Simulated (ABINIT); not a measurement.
A run of ABINIT 10.8.3 (patched build):

run.abi

```
# Datasets
ndtset 2

# Pseudopotentials
pp_dirpath "./"
pseudos "Cu.GGA_PBE-JTH.xml, F.GGA_PBE-JTH.xml"

# Structure
acell 9.2554459064 9.2554459064 9.2554459023
rprim
     0.3089874383     0.1783939798     0.9341853943
    -0.3089874383     0.1783939798     0.9341853943
     0.0000000000    -0.3567879598     0.9341853947
ntypat 2
znucl 29 9
natom 3
typat 1 2 2
xred
            0.0            0.0            0.0
   0.2520000000   0.2520000000   0.2520000000
   0.7480000000   0.7480000000   0.7480000000

# Plane-wave basis
ecut 22.0
pawecutdg 44.0

# Exchange and correlation
ixc 11

# SCF cycle
nstep 80

# Output
iomode 3
prteig 0
prtebands 0
prtwf 0

# Dataset 1: electrons
kptopt1 1
ngkpt1 7 7 7
nshiftk1 1
shiftk1 0.0 0.0 0.0
nband1 21
occopt1 3
tsmear1 0.05 eV
tolvrs1 1.0e-10
prtden1 1

# Dataset 2: positron in the electrons' density
positron2 1
ixcpositron2 31
getden2 1
kptopt2 0
nkpt2 1
kpt2 0.0 0.0 0.0
nband2 1
occopt2 2
occ2 1.0
posocc2 1.0
toldfe2 1.0e-7
nline2 10
nnsclo2 2
optforces2 0
optstress2 0
prtden2 0
```

Potentials or basis: JTH PAW PBE v2.0.

Command:

```console
$ abinit run.abi > log 2>&1
```

Hardware: 1 thread of Arm Neoverse V1, on a shared host.

Problem. How long does it take, and how much memory?

Solution. Run time: 100 s on 1 thread of Arm Neoverse V1, with other jobs on the host, peak memory 0.17 GiB. Counts: scf iterations 26, mpi ranks 1, k points 44, bands 21, plane waves 1225.
